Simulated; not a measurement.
Theory: DFT PBE, scalar-relativistic, plane waves, PAW. Settings of the last relaxation (3-atom cell): 420 eV, 18×18×18 k points, Gaussian smearing of 0.10 eV, no spin polarisation.

Formation energies are uncorrected and refer to the elements' standard structures at the same level.

Question: Find a candidate trigonal metal made of Al and Sc, with a formation energy near −0.18 eV/atom and about 19 Å³ per atom, in a cell of 3 atoms.

Answer: ScAl2, space group R-3m (No. 166). Sc has 6 Al at 2.96 Å and 6 Sc at 3.14 Å; around Al lie 3 Al at 2.79 Å, 3 Sc at 2.96 Å and 6 Al at 3.14 Å.

```yaml
crystal:
  lattice:
    - [1.56773, 0.90513, 6.81164]
    - [-1.56773, 0.90513, 6.81164]
    - [0.00000, -1.81025, 6.81164]
  atoms:
    - { symbol: Sc, position: [0.00000, 0.00000, 0.00000] }
    - { symbol: Al, position: [0.78141, 0.78141, 0.78141] }
    - { symbol: Al, position: [0.21859, 0.21859, 0.21859] }
```

The volume per atom is 19.33 Å³. The density is 2.83 g/cm³. The energy over the elements is −0.18 eV/atom and the gap on the 18×18×18 mesh of the 3-atom cell is 0 eV (a metal).

The cell was found from a structure generator's guess, not taken from experiment. Other answers may fit too; this one was computed.

This cell was reached by moving the atoms of another relaxed cell at random and relaxing again, last within the group found; it had no such test of its own.

Wall times with 3 atoms in the input, where recorded: PBE single point (2 runs), 2.4 to 9.5 s each; PBE cell relaxation (2 runs), 2.3 to 2.8 min each. They ran on one thread of Arm Neoverse V1. The times give a sense of scale, and aren't a controlled comparison. The hosts were shared, and the program was a development build.
